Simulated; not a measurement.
The calculation used DFT PBE, scalar-relativistic, plane waves, PAW. All cells share a 420 eV cutoff and Γ-centred k meshes spaced about 0.3 Å⁻¹ or finer (0.25 for metals, 2π included). Collinear spin where magnetic atoms keep a moment.

All energies are static (0 K, no zero-point motion).

Two forms of TiCl₂F were relaxed alike.

1. (ferromagnetic moments up to 0.7 μB)

```yaml
crystal:
  lattice:
    - [-1.71847, 1.96732, 6.99432]
    - [1.71847, -1.96732, 6.99432]
    - [1.71847, 1.96732, -6.99432]
  atoms:
    - { symbol: Ti, position: [0.00000, 0.00000, 0.00000] }
    - { symbol: Cl, position: [0.87731, 0.37731, 0.50000] }
    - { symbol: Cl, position: [0.12269, 0.62269, 0.50000] }
    - { symbol: F, position: [0.50000, 0.00000, 0.50000] }
```

2. (ferromagnetic moments up to 0.7 μB)

```yaml
crystal:
  lattice:
    - [2.97471, -4.82816, 0.00000]
    - [2.97471, 4.82816, 0.00000]
    - [-1.87160, 0.00000, 6.87058]
  atoms:
    - { symbol: Ti, position: [0.16794, 0.83206, 0.00000] }
    - { symbol: Ti, position: [0.83206, 0.16794, 0.00000] }
    - { symbol: Cl, position: [0.56846, 0.91651, 0.21737] }
    - { symbol: Cl, position: [0.43154, 0.08349, 0.78263] }
    - { symbol: Cl, position: [0.91651, 0.56846, 0.21737] }
    - { symbol: Cl, position: [0.08349, 0.43154, 0.78263] }
    - { symbol: F, position: [0.82724, 0.82724, 0.86593] }
    - { symbol: F, position: [0.17276, 0.17276, 0.13407] }
```

**Question.** Which is lower in energy, and by how much?

**Answer.** Cell 1 is lower, by 50 meV/atom. Cell 1 has space group Immm (No. 71), 23.6 Å³/atom and no gap on its mesh; cell 2 has space group C2/m (No. 12), 24.7 Å³/atom and a gap of 0.16 eV. Counting Cl or F atoms around Ti (for each partner element, those within 1.25 times its shortest distance or 1.15 times the sum of covalent radii, where it is the nearest in units of that sum or under 1.3), cell 1 and cell 2 both have Ti 6. Both come from trial cells of a structure search.

Weakly bound directions are ill-defined at this level, which has no dispersion term (Immm, C2/m), and this can change margins and order among such cells. Kohn–Sham gaps at this level usually fall short of measured ones. In such compounds of Ti a zero gap at this level may well be an artefact, since no Hubbard U is applied. The magnetic state reached may not be the lowest. Small gaps are read on the mesh alone, and bands can cross between its points. With atoms moved at random, cell 1 ended within 5 meV/atom of its own energy, in a cell of lower symmetry. With atoms moved at random, cell 2 came back. Some candidate types were left out of the draw beforehand, so a known form may be missing.

Wall time of the runs, where recorded: PBE cell relaxation (2 runs, 4 to 8 atoms), 2.1 min each on one thread; PBE phonon run, 10 min on 3 threads. They ran on Intel Xeon 6975P-C (Granite Rapids). Launch command of the longest: `dft run input.yaml --threads 3 --pin off --max-ram 7680MiB --backend cpu --events-out ev --progress --plain --runs-dir out`. Each time covers all that its run computed. The hosts were shared, so the times are rough. The program was a development build.
